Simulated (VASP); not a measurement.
Input of a VASP 6.6.1 run:

The input INCAR:

```
SYSTEM = GaN
ALGO = Normal
DIPOL = 0.5 0.5 0.640
EDIFF = 1E-6
ENCUT = 520
GGA = PS
IDIPOL = 3
ISIF = 2
ISMEAR = 0
IVDW = 12
LASPH = .True.
LCHARG = .False.
LDIPOL = .True.
LREAL = .False.
LWAVE = .False.
NBANDS = 16
NELM = 100
PREC = Accurate
SIGMA = 0.04
```

KPOINTS

```
k-points
0
Gamma
  12 12 1
  0 0 0
```

The input POSCAR:

```
GaN
1.0
    3.1788996556      0.0000000000      0.0000000000
   -1.5894498278      2.7530078579      0.0000000000
    0.0000000000      0.0000000000     21.3400000000
Ga N
1 1
Direct
    0.3333333333      0.6666666667      0.6398083469
    0.0000000000      0.0000000000      0.6410682420
```

Potentials or basis: VASP PAW PBE potentials, release 64 (Ga_d, N).

The run is started by

```sh
$ cat potpaw_PBE.64/Ga_d/POTCAR potpaw_PBE.64/N/POTCAR > POTCAR
$ mpirun -np 1 vasp_std > vasp.out
```

(1) What does it give for the largest force?

(2) What does it give for the band gap on the k mesh?

(3) Estimate the dispersion energy per atom.

Results:

(1) 0.101 eV/Å.

(2) 2.36 eV, indirect (least direct gap 2.60 eV).

(3) -0.066 eV.

Caveat: the PAW data sets were made with another functional, which shifts forces and pressure a little.

Cost: the PBEsol+D3(BJ) single point behind this (2 atoms in its input) took 88 s of wall time on one MPI rank of Intel Xeon Platinum 8488C (Sapphire Rapids). The host was shared with other jobs.
